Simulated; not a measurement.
**In started on a Si site next to In started on a Si site in α-quartz SiO2, 72 atoms, charge −1**

All numbers come from an electronic-structure code (PAW, plane waves, no spin–orbit coupling) at the single k point (¼, ¼, ¼) without its symmetry partners. The atoms were relaxed with PBEsol in a fixed cell; other functionals are single points on those atoms unless said otherwise. The valence top and gap of the host come from its small cell on a dense mesh, with the band extrema sought between the mesh points, lined up by the mean potential, PBEsol gap 5.72 eV, HSE06 gap 7.67 eV. The charge correction uses an assumed dielectric constant of 4.5.

Relaxed structure:

```
Si In O
1.0
     9.90164    0.00000    0.00000
    -4.95082    8.57507    0.00000
     0.00000    0.00000   10.88588
Si In O
22 2 48
Direct
  0.23029 0.00376 0.17007
  0.23186 0.49822 0.16629
  0.23745 0.54209 0.66612
  0.73397 0.99498 0.16533
  0.74304 0.99906 0.67148
  0.74089 0.49504 0.16383
  0.72195 0.47035 0.66467
  0.00364 0.22620 0.32803
  0.01850 0.25559 0.82351
  0.99883 0.73610 0.33508
  0.97083 0.70251 0.83455
  0.51940 0.22704 0.32900
  0.50133 0.22484 0.84203
  0.49634 0.73469 0.33570
  0.49723 0.74513 0.84462
  0.27746 0.27441 0.99687
  0.25187 0.76114 0.99996
  0.26958 0.78987 0.49289
  0.78208 0.27127 0.99864
  0.77258 0.25239 0.49292
  0.75225 0.74953 0.00664
  0.75516 0.74592 0.50709
  0.21073 0.99414 0.67634
  0.30585 0.31618 0.49592
  0.20745 0.13621 0.09956
  0.16690 0.17211 0.63631
  0.19761 0.62672 0.10511
  0.21180 0.68584 0.62095
  0.71705 0.13380 0.10184
  0.70695 0.11885 0.59798
  0.69126 0.61851 0.11392
  0.69171 0.60367 0.60542
  0.36844 0.07438 0.27174
  0.36322 0.05229 0.81454
  0.36011 0.57176 0.27652
  0.35692 0.59194 0.78216
  0.86113 0.06527 0.27432
  0.88355 0.09089 0.76882
  0.86961 0.57499 0.27144
  0.83797 0.53062 0.78418
  0.49312 0.31164 0.44383
  0.44509 0.30833 0.94466
  0.42836 0.80395 0.43699
  0.42345 0.80365 0.95049
  0.94147 0.28658 0.44277
  0.94498 0.30062 0.93996
  0.91777 0.77979 0.44541
  0.90739 0.76027 0.95022
  0.13833 0.19080 0.37009
  0.15731 0.23019 0.88041
  0.13282 0.70405 0.38880
  0.12292 0.69822 0.88999
  0.65515 0.19048 0.37507
  0.65091 0.21652 0.89281
  0.62588 0.70185 0.39866
  0.61814 0.69750 0.90276
  0.06831 0.35985 0.22076
  0.07797 0.39282 0.72043
  0.06814 0.87730 0.23529
  0.00392 0.81669 0.72144
  0.58393 0.34672 0.21304
  0.55450 0.33278 0.71696
  0.57112 0.86055 0.22373
  0.58514 0.88136 0.74401
  0.30026 0.43184 0.06149
  0.31340 0.51036 0.54821
  0.27341 0.91651 0.06491
  0.30116 0.96193 0.52150
  0.81451 0.43526 0.05795
  0.79424 0.40965 0.55799
  0.79261 0.91752 0.06176
  0.78841 0.90487 0.57449
```

Chemical potentials μ are those of reference phases of the elements at zero temperature by the same functional (the usual solids, diamond for C, grey Sn, and the molecules H2, N2, O2, F2, Cl2, Br2 and S8).

```csv
functional,E(defect) − E(host) − Σ nμ + q·E_VBM (eV),monopole (eV),alignment (eV),formation energy at E_F = VBM (eV),moment (μB),"wall time, shared host"
PBEsol,15.61,0.47,-0.29,15.79,1.0,5.4 min on 7 threads of Neoverse-V2 (relaxation)
HSE06,17.33,0.47,-0.32,17.48,1.0,15 min on 7 threads of Neoverse-V2
```

HSE06 one-electron levels near the gap (the ten most localised at most), from the host's valence top, not corrected for the charge's images:

| level (eV) | spin | filling | atoms sharing it | element of the atom with most weight |
| --- | --- | --- | --- | --- |
| 0.10 | up | 1.00 | 10.5 | O |
| 0.21 | up | 1.00 | 10.4 | O |
| 0.22 | down | 1.00 | 10.1 | O |
| 0.23 | up | 1.00 | 8.3 | O |
| 0.27 | down | 1.00 | 10.2 | O |
| 0.34 | up | 1.00 | 8.5 | O |
| 0.38 | up | 1.00 | 8.9 | O |
| 0.41 | down | 1.00 | 7.5 | O |
| 0.44 | up | 1.00 | 9.7 | O |
| 2.83 | down | 0.00 | 1.4 | O |

PBEsol tends to spread a hole over several anions where a hybrid would trap it on one, and single points on PBEsol atoms lack that distortion.

All elements are taken at their own reference at once; growth conditions shift these energies, within the limits that competing phases set.

One k point and a cell of this size can leave errors of several tenths of an eV in such numbers.

The unpaired electron belongs to an oxygen-centred hole, not to indium. Trivalent In on a tetravalent Si site leaves the oxygen framework one electron short, so two such sites in charge state −1 retain one hole, in line with the moment of 1.0 μB. HSE06 places the empty spin-down level at 2.83 eV, in the lower-middle part of the gap and confined to about 1.4 atoms, as expected for a non-bonding O 2p orbital in a wide-gap, weakly screening oxide. The two In atoms share an oxygen in the relaxed structure; with two trivalent neighbours it is the most underbonded anion, and so probably the one that holds the hole.

The high formation energy largely reflects the loss of strong Si–O bonds, which the weaker In–O bonds only partly repay, and the strain of fitting a larger cation into a tetrahedral site. Without the isolated substitutional defects and other charge states, neither a binding energy for the pair nor a thermodynamic acceptor level follows.
